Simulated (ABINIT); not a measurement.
Crystal: TePt.

```
CELL_PARAMETERS angstrom
3.55919 0.00000 0.00000
0.00000 3.55919 0.00000
0.00000 0.00000 3.55919
ATOMIC_POSITIONS crystal
Pt 0.00000 0.00000 0.00000
Te 0.50000 0.50000 0.50000
```

Measurements of this composition are mostly on another form, of space group No. 166.

```yaml
Program: ABINIT 10.8.3 (patched build)
Task: single point
Functional: PBE
Potentials_or_basis: JTH PAW PBE v2.0
Cutoff: 435 eV
k_mesh: 8 × 8 × 8
Occupations: fermi-dirac, width 0.05 eV
Spin: no spin polarisation
```

On this cell: pressure -9.4 GPa; largest force zero by symmetry; band gap on the k mesh none (metal or under the smearing width).

The same run follows on a disturbed copy (atoms moved at random, drawn with an rms of 0.05 Å):

```
Pt Te
1.0
     3.55919    0.00000    0.00000
     0.00000    3.55919    0.00000
     0.00000    0.00000    3.55919
Pt Te
1 1
Cartesian
  0.0329 0.0070 -0.0094
  1.7381 1.7854 1.7805
```

Problem. What does the disturbed cell give?

Solution. The energy (extrapolated to zero smearing) moves by -1.4 meV/atom; pressure -9.3 GPa; largest force 0.076 eV/Å; band gap on the k mesh none (metal or under the smearing width).

Forces on the atoms (eV/Å):
```
Pt   0.075  0.000 -0.009
Te  -0.075  0.000  0.009
```

The energy falls, though the first cell shows no forces: that form is unstable against this distortion, unless noise or another electronic state is at work.

Run times: of two timed runs behind this (PBE single point; inputs of 2 atoms), the shorter took 16 s of wall time and the longer 91 s, on one thread of Arm Neoverse V1. Launch command: `abinit run.abi > log 2>&1`. The hosts were shared, so the times are rough.
